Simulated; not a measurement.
# Sc: from pressures at one cell to lattice constants

```cif
data_structure
_symmetry_space_group_name_H-M 'Im-3m'
_symmetry_Int_Tables_number 229
_cell_length_a 3.6775
_cell_length_b 3.6775
_cell_length_c 3.6775
_cell_angle_alpha 90.000
_cell_angle_beta 90.000
_cell_angle_gamma 90.000
_cell_volume 49.73
loop_
_atom_site_label
_atom_site_type_symbol
_atom_site_symmetry_multiplicity
_atom_site_Wyckoff_symbol
_atom_site_fract_x
_atom_site_fract_y
_atom_site_fract_z
_atom_site_occupancy
Sc1 Sc 2 a 0.00000 0.00000 0.00000 1
```

The runs use the primitive cell with vectors (-1.839, 1.839, 1.839), (1.839, -1.839, 1.839), (1.839, 1.839, -1.839) Å, to which the k mesh refers.

The structure comes from a relaxation in the same program, started in the bcc type, and has space group Im-3m. Whether it is a known phase or the ground state wasn't checked.

Spin polarisation is left out, and whether a magnetic state lies lower isn't shown here.

All-electron LAPW, scalar-relativistic.

Settings: a Γ-centred 13×13×13 k mesh, Fermi–Dirac smearing of 0.05 eV, basis error target 1 meV/atom, no spin polarisation.

With PBE, a Birch–Murnaghan fit over five volumes gives V0 = 24.87 Å³/atom, B0 = 53.3 GPa and B0′ = 3.38. At the listed cell (24.87 Å³/atom) the functionals give these pressures:

| functional | P (GPa) |
| --- | --- |
| PBE | 0.00 |
| LDA | -4.68 |
| PBEsol | -2.14 |
| r²SCAN | 0.52 |

Problem. Taking the stiffness at this cell, B = B0 + B0′P = 53.3 GPa, to hold for all functionals, estimate each one's zero-pressure volume for this shape.

Solution. Murnaghan's form from the cell, V0 = V (1 − B0′P/B)^(−1/B0′), gives LDA 23.03, PBEsol 23.95, r²SCAN 25.12 Å³/atom, against 24.87 for PBE; in length, LDA -2.5 %, PBEsol -1.2 %, r²SCAN +0.3 % from PBE. Each functional's own stiffness differs, by 20 to 30 % at times, and the shifts of volume are uncertain by as much.

Problem. A second PBEsol run at V/V(cell) = 0.96 gives 0.00 GPa. Use both PBEsol points to improve its estimate.

Solution. The mean modulus over that step is −ΔP/Δln V = 52 GPa. A Murnaghan curve with the same B0′ through both points has B0 = 56 GPa and V0 = 23.87 Å³/atom, which replaces the first estimate of 23.95.

Problem. A second r²SCAN run at V/V(cell) = 0.96 gives 2.99 GPa. Use both r²SCAN points to improve its estimate.

Solution. The mean modulus over that step is −ΔP/Δln V = 60 GPa. A Murnaghan curve with the same B0′ through both points has B0 = 55 GPa and V0 = 25.10 Å³/atom, which confirms the first estimate of 25.12.

Run times: 10 timed runs behind this took 3.2 to 5.4 s of wall time each (median 3.7 s), on one thread (processor not recorded). The program was a development build.
